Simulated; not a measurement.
This run works on a generated trial structure, not on a known crystal.

Input and command of a plane-wave DFT calculation:

```yaml
crystal:
  lattice:
    - [-1.4467337685, 1.4467337685, 6.8225543582]
    - [1.4467337685, -1.4467337685, 6.8225543582]
    - [1.4467337685, 1.4467337685, -6.8225543582]
  atoms:
    - { symbol: Ti, position: [0.3224959348, 0.3224959348, 0.0] }
    - { symbol: Ti, position: [0.6775040652, 0.6775040652, 0.0] }
    - { symbol: Cd, position: [0.0, 0.0, 0.0] }
basis:
  ecutwfc: 420
kpoints:
  mp_grid: { grid: [18, 18, 18] }
hamiltonian:
  xc: pbe
scf:
  occupations: { method: gaussian, width: 0.1 }
output:
  forces: true
  stress: true
  eigenvalues: true
relax:
  adjacent_minimum: "off"
  f_tol: 0.01
  max_steps: 30
  cell: { stress_tol: 0.1, fix: [volume] }
```

```bash
dft run input.yaml --threads 1 --pin off --max-ram 2560MiB --backend cpu --events-out ev --progress --plain --runs-dir out
```

Processor: Arm Neoverse V1, 1 thread, on a host shared with other jobs.

How long does it run, and how much memory does it take?

About 2.2 min, peak memory 0.8 GiB. It solves 27 bands at 480 k points (after reduction by symmetry) with about 1115 plane waves, in 27 SCF iterations over 4 ionic steps.
